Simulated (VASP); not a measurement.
# Si2Ni in VASP: work function with PBE

Aim: the work function of Si2Ni with PBE.

Everything below comes from runs of VASP 6.6.1. Logs are shortened: lines on timing, memory, paths and dates and some standing lists are left out, and cuts for length are marked.

### Step 1. Starting point

The cell holds a slab with vacuum, 6 atoms: a = 3.867 Å, b = 3.867 Å, c = 29.625 Å, α = 90.00°, β = 90.00°, γ = 120.00°.

The cell was built by a generator and needn't be a form met in nature.

### Step 2. Work function, PBE

Contents of INCAR:

```
PREC = Accurate
ENCUT = 520
EDIFF = 1E-7
ISMEAR = 1
SIGMA = 0.1
LREAL = False
LASPH = True
NELM = 150
ALGO = Normal
ISIF = 2
LWAVE = False
LCHARG = True
LDIPOL = True
IDIPOL = 3
DIPOL = 0.5 0.5 0.500
GGA = PE
LVHAR = True
LVACPOTAV = True
KPAR = 2
```

Contents of KPOINTS:

```
regular mesh
0
Gamma
  10 10 1
```

Contents of POSCAR:

```
Si2Ni                                   
1.0
    3.8668983000      0.0000000000      0.0000000000
   -1.9334491000      3.3488322000      0.0000000000
    0.0000000000      0.0000000000     29.6252887400
  Si              Ni            
     4     2
Direct
     0.3333340000000007    0.6666659999999993    0.4256721242408552
     0.6666669999999968    0.3333330000000032    0.4719192737895803
     0.0000000000000000    0.0000000000000000    0.5280841362104176
     0.3333340000000007    0.6666659999999993    0.5743278757591448
     0.0000000000000000    0.0000000000000000    0.4486467933028968
     0.6666669999999968    0.3333330000000032    0.5513497966970983
```

Potentials or basis: VASP PAW PBE potentials, release 64 (Si, Ni).

Run with:

```sh
$ cat potpaw_PBE.64/Si/POTCAR potpaw_PBE.64/Ni/POTCAR > POTCAR
$ mpirun -np 2 vasp_std > vasp.out
```

OUTCAR:

```text
PREC = Accurate
   ENCUT = 520
   EDIFF = 1E-7
   ISMEAR = 1
   LREAL = False
   LASPH = True
   NELM = 150
   ISIF = 2
   GGA = PE

 ion  position               nearest neighbor table
   1  0.333  0.667  0.426-   5 2.33   5 2.33   5 2.33   2 2.62   2 2.62   2 2.62
   2  0.667  0.333  0.472-   5 2.34   5 2.34   5 2.34   6 2.35   1 2.62   1 2.62   1 2.62   3 2.78
                             3 2.78   3 2.78
   3  0.000  0.000  0.528-   6 2.34   6 2.34   6 2.34   5 2.35   4 2.62   4 2.62   4 2.62   2 2.78
                             2 2.78   2 2.78
   4  0.333  0.667  0.574-   6 2.33   6 2.33   6 2.33   3 2.62   3 2.62   3 2.62
   5  0.000  0.000  0.449-   1 2.33   1 2.33   1 2.33   2 2.34   2 2.34   2 2.34   3 2.35
   6  0.667  0.333  0.551-   4 2.33   4 2.33   4 2.33   3 2.34   3 2.34   3 2.34   2 2.35

  LATTYP: Found a hexagonal cell.
 ALAT       =     3.8668983000
 C/A-ratio  =     7.6612536565

  Lattice vectors:

 A1 = (   3.8668983000,   0.0000000000,   0.0000000000)
 A2 = (  -1.9334491000,   3.3488322000,   0.0000000000)
 A3 = (   0.0000000000,   0.0000000000,  29.6252887400)

Analysis of symmetry for initial positions (statically):
=====================================================================
 Subroutine PRICEL returns:
 Original cell was already a primitive cell.

 Routine SETGRP: Setting up the symmetry group for a
 hexagonal supercell.

 Subroutine GETGRP returns: Found 12 space group operations
 (whereof  6 operations were pure point group operations)
 out of a pool of 24 trial point group operations.

The static configuration has the point symmetry C_3v.
 The point group associated with its full space group is D_3d.

Analysis of symmetry for dynamics (positions and initial velocities):
=====================================================================
 Subroutine PRICEL returns:
 Original cell was already a primitive cell.

 Routine SETGRP: Setting up the symmetry group for a
 hexagonal supercell.

 Subroutine GETGRP returns: Found 12 space group operations
 (whereof  6 operations were pure point group operations)
 out of a pool of 24 trial point group operations.

The dynamic configuration has the point symmetry C_3v.
 The point group associated with its full space group is D_3d.

 Subroutine INISYM returns: Found 12 space group operations
 (whereof  6 operations are pure point group operations),
 and found     1 'primitive' translations

----------------------------------------------------------------------------------------

                                     Primitive cell

  volume of cell :     383.6354

  direct lattice vectors                    reciprocal lattice vectors
     3.866898300  0.000000000  0.000000000     0.258605198  0.149305775  0.000000000
[... 99 lines left out ...]
   EFERMI_NEDOS =   21; number of points for ismear=-14 and -15
   IALGO  =     38    algorithm
   IMIX   =      4    mixing-type and parameters
     AMIX     =   0.40;   BMIX     =  1.00
     AMIX_MAG =   1.60;   BMIX_MAG =  1.00
  volume/ion in A,a.u.               =      63.94       431.48
  Fermi-wavevector in a.u.,A,eV,Ry     =   0.743937  1.405837  7.530037  0.553442
  Thomas-Fermi vector in A             =   1.839170
   LORBIT       =      0    0 simple, 1 ext, 2 COOP (PROOUT), +10 PAW based schemes
   GGA     = PE    functional components
   LHFCALC =     F    Hartree Fock is set to
   AEXX    =    0.0000 exact exchange contribution
   IVDW    =     0    specifies the selected vdW correction
   LEPSILON=     F    determine dielectric tensor
   LRPA    =     F    only Hartree local field effects (RPA)
 non-spin polarized calculation
 Methfessel and Paxton  Order N= 1 SIGMA  =   0.10
  energy-cutoff  :      520.00
  volume of cell :      383.64
 maximum number of plane-waves:     10373
 NGX is ok and might be reduce to    30
   NGX = 15   NGY = 15   NGZ =111

 dipolmoment           0.000000      0.000000      0.000003 electrons x Angstroem

 number of electron      35.9999982 magnetization

 dipolmoment           0.000000      0.000000     -0.000035 electrons x Angstroem

 Free energy of the ion-electron system (eV)
  ---------------------------------------------------
  ext. energy  EPLUGINS =         0.00000000
  ---------------------------------------------------
  free energy    TOTEN  =       -33.05281482 eV

  energy without entropy =      -33.04805325  energy(sigma->0) =      -33.05122763

 E-fermi :  -1.5087     XC(G=0):  -3.0150

 val. band max:       -1.5257418311   @ k =   0.2000  -0.0000   0.0000
 cond. band min:      -1.4756350561   @ k =   0.4000   0.1000   0.0000
 fundamental gap:      0.0501067751
 Fermi energy:        -1.5087056906

 k-point     1 :       0.0000    0.0000    0.0000
  band No.  band energies     occupation
      1     -14.3745      2.00000
      2     -12.5656      2.00000
      3      -8.8104      2.00000
      4      -6.2156      2.00000
      5      -6.2156      2.00000
      6      -6.0380      2.00000
[... 339 lines left out ...]
     21       1.2870      0.00000
     22       1.9135      0.00000

------------------------ aborting loop because EDIFF is reached ----------------------------------------

 vacuum level on the upper side and lower side of the slab       (xc-potential included)        -0.101        -0.101

  FORCE on cell =-STRESS in cart. coord.  units (eV):
  Direction    XX          YY          ZZ          XY          YZ          ZX
  --------------------------------------------------------------------------------------
  -------------------------------------------------------------------------------------
  Total       -1.9635235     -1.9635236     -0.0019427     -0.0000000     -0.0000000      0.0000000
  in kB       -8.2002664     -8.2002666     -0.0081134     -0.0000001     -0.0000000      0.0000000
  external PRESSURE =      -5.4695488 kB  Pullay stress =       0.0000000 kB

 VOLUME and BASIS-vectors are now :
 -----------------------------------------------------------------------------
  energy-cutoff  :      520.00
  volume of cell :      383.64
      direct lattice vectors                 reciprocal lattice vectors
     3.866898300  0.000000000  0.000000000     0.258605198  0.149305775  0.000000000
    -1.933449100  3.348832200  0.000000000     0.000000000  0.298611558  0.000000000
     0.000000000  0.000000000 29.625288740     0.000000000  0.000000000  0.033754945

 POSITION                                       TOTAL-FORCE (eV/Angst)
 -----------------------------------------------------------------------------------
      0.00000      2.23255     12.61066         0.000000     -0.000000      0.013838
      1.93345      1.11628     13.98074         0.000000      0.000000     -0.018894
      0.00000      0.00000     15.64465        -0.000000     -0.000000      0.018894
      0.00000      2.23255     17.01463        -0.000000      0.000000     -0.013838
      0.00000      0.00000     13.29129        -0.000000      0.000000     -0.013267
      1.93345      1.11628     16.33390         0.000000     -0.000000      0.013267
 -----------------------------------------------------------------------------------
    total drift:                                0.000141     -0.000081      0.009944

  FREE ENERGIE OF THE ION-ELECTRON SYSTEM (eV)
  ---------------------------------------------------
  free  energy   TOTEN  =       -33.0528148248 eV

  energy  without entropy=      -33.0480532461  energy(sigma->0) =      -33.05122763

 vacuum level on the upper side and lower side of the slab         3.031         3.031
```

Run time: 97 s. Hardware: 2 MPI ranks of Intel Xeon 6975P-C (Granite Rapids), shared host; peak memory 0.48 GiB.

What came out:

```
Free energy                     : -33.0528 eV
Largest force                   : 0.019 eV/Å
Band gap on the k mesh          : none (metal or under the smearing width)
Work function of the upper face : 4.54 eV
Work function of the lower face : 4.54 eV
```

Forces on the atoms (eV/Å):
```
Si   0.000  0.000  0.014
Si   0.000  0.000 -0.019
Si   0.000  0.000  0.019
Si   0.000  0.000 -0.014
Ni   0.000  0.000 -0.013
Ni   0.000  0.000  0.013
```

Spin polarisation is off, so any magnetic state and its effect on volume and gap are missing.
